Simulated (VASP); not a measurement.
# MgO: two structures compared in the RPA: rocksalt and zincblende

MgO, Fm-3m (no. 225), 2 atoms in the cell. PBE, RPA total energies; PAW potentials Mg_GW, O_GW (PBE set).

## Input

INCAR.step1:
```
SYSTEM = MgO
  ISMEAR = 0
  SIGMA = 0.05
  EDIFF = 1E-7
  PREC = Accurate
  LASPH = .TRUE.
  LREAL = .FALSE.
  LCHARG = .FALSE.
  ENCUT = 675
  GGA = PE
  IBRION = 2
  NSW = 40
  ISIF = 3
  EDIFFG = -0.003
  LWAVE = .FALSE.
```

INCAR.step3:
```
SYSTEM = MgO
  ISMEAR = 0
  SIGMA = 0.05
  EDIFF = 1E-8
  PREC = Accurate
  LASPH = .TRUE.
  LREAL = .FALSE.
  LCHARG = .FALSE.
  ENCUT = 500
  GGA = PE
  LWAVE = .TRUE.
  ALGO = Normal
  KPAR = 4
```

INCAR.step4, as INCAR.step3 but for:
```
- LWAVE = .TRUE.
- ALGO = Normal
+ ALGO = Eigenval
+ NELM = 1
+ LWAVE = .FALSE.
+ PRECFOCK = Fast
+ LHFCALC = .TRUE.
+ AEXX = 1.0
+ ALDAC = 0.0
+ AGGAC = 0.0
+ HFRCUT = -1
```

INCAR.step5:
```
SYSTEM = MgO
  ISMEAR = 0
  SIGMA = 0.05
  EDIFF = 1E-8
  PREC = Accurate
  LASPH = .TRUE.
  LREAL = .FALSE.
  LCHARG = .FALSE.
  ENCUT = 500
  GGA = PE
  ALGO = ACFDT
  NOMEGA = 12
  LWAVE = .FALSE.
  PRECFOCK = Fast
  ESF_SPLINES = .TRUE.
```

KPOINTS.step1:
```
k-points
0
Gamma
  13 13 13
```

KPOINTS.step3:
```
k-points
0
Gamma
  9 9 9
```

KPOINTS.step5:
```
k-points
0
Gamma
  6 6 6
```

KPOINTS.step6:
```
k-points
0
Gamma
  8 8 8
```

POSCAR.step1:
```
MgO
1.0
    0.0000000000      2.0970013927      2.0970013927
    2.0970013927      0.0000000000      2.0970013927
    2.0970013927      2.0970013927      0.0000000000
Mg O
1 1
Direct
    0.0000000000      0.0000000000      0.0000000000
    0.5000000000      0.5000000000      0.5000000000
```

POSCAR.step2:
```
MgO
1.0
    0.0000000000      2.2313756428      2.2313756428
    2.2313756428      0.0000000000      2.2313756428
    2.2313756428      2.2313756428      0.0000000000
Mg O
1 1
Direct
    0.0000000000      0.0000000000      0.0000000000
    0.2500000000      0.2500000000      0.2500000000
```

Commands (each step's output is kept before the next begins):
```
cat potpaw_PBE.64/Mg_GW/POTCAR potpaw_PBE.64/O_GW/POTCAR > POTCAR
cp INCAR.step1 INCAR
cp KPOINTS.step1 KPOINTS
cp POSCAR.step1 POSCAR
mpirun -np 4 vasp_std > vasp.out
cp CONTCAR CONTCAR.first
rm WAVECAR CHG
cp POSCAR.step2 POSCAR
mpirun -np 4 vasp_std > vasp.out
cp CONTCAR CONTCAR.second
rm WAVECAR CHG
cp CONTCAR.first POSCAR
cp INCAR.step3 INCAR
cp KPOINTS.step3 KPOINTS
mpirun -np 4 vasp_std > vasp.out
cp CONTCAR.first POSCAR
cp INCAR.step4 INCAR
mpirun -np 4 vasp_std > vasp.out
rm WAVECAR CHG
cp CONTCAR.first POSCAR
cp INCAR.step5 INCAR
cp KPOINTS.step5 KPOINTS
mpirun -np 4 vasp_std > vasp.out
rm WAVECAR CHG
cp CONTCAR.second POSCAR
cp INCAR.step3 INCAR
cp KPOINTS.step6 KPOINTS
mpirun -np 4 vasp_std > vasp.out
cp CONTCAR.second POSCAR
cp INCAR.step4 INCAR
mpirun -np 4 vasp_std > vasp.out
rm WAVECAR CHG
cp CONTCAR.second POSCAR
cp INCAR.step5 INCAR
cp KPOINTS.step5 KPOINTS
mpirun -np 4 vasp_std > vasp.out
```

## Result

- RPA energy difference (meV/atom): 139.0

Energy of zincblende less rocksalt, each relaxed in PBE:

| Method | meV/atom |
|---|---|
| PBE | 105.5 |
| Exact exchange, no correlation | 86.1 |
| RPA | 139 |

VASP 6.6.1 took 830 s on 4 cores (Intel Xeon 6975P-C (Granite Rapids)), a shared host.
